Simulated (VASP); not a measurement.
Runs of VASP 6.6.1 on GdTe. Symmetry: F-43m, No. 216, cubic system. The conventional cell has a = 6.792 Å, b = 6.792 Å, c = 6.792 Å, α = 90.00°, β = 90.00°, γ = 90.00°. Gd (site symmetry -43m) has 4 Te at 2.94 Å as nearest neighbours. Around Te (site symmetry -43m) lie 4 Gd at 2.94 Å. The cell comes from a database or a generator and needn't be the stable form of this composition.

| spin | U | fixed moment (μB) | gap on the mesh (eV) | pressure (GPa) | moment (μB) |
| --- | --- | --- | --- | --- | --- |
| collinear, ferromagnetic start | Gd f U = 3 eV | - | none | 1.3 | 7.55 |
| collinear, ferromagnetic start | Gd f U = 8 eV | - | none | (a) | 7.57 |
| collinear, random start | Gd f U = 3 eV | - | none | 1.3 | 7.55 |
| collinear, ferromagnetic start | Gd f U = 3 eV | 4 | - | 2.4 | 4.00 |

Alike in all rows: task single point; level PBEsol+U; potentials or basis VASP PAW PBE potentials, release 64 (Gd, Te); cell as given; k mesh 5 × 5 × 5; cutoff (eV) 520; smearing gaussian 0.05 eV.

Q: Fill in the values left out.

A: (a) 1.7.

Caveats: the PAW data sets were made with another functional, which shifts forces and pressure a little; spin-orbit coupling is left out, which moves the levels of the heavy elements; a cell with one magnetic atom can't hold antiferromagnetic order, which such compounds often take; the moment is held away from its start (some runs); the total moment is fixed, so each spin has its own Fermi level (some runs).

A k mesh can miss the band edges, and the runs leave out spin-orbit coupling on Gd, Te.

A gap of «none» marks a metal or a gap under the smearing width.

Runs at the PBE level aren't shown here.

Cost: 4 timed runs behind this (PBEsol+U single point; inputs of 2 atoms) took 2.4 to 7.3 min of wall time each, on one MPI rank of Intel Xeon Platinum 8259CL (Skylake/Cascade Lake). Launch command: `mpirun -np 1 vasp_std > vasp.out`. The hosts were shared with other jobs.
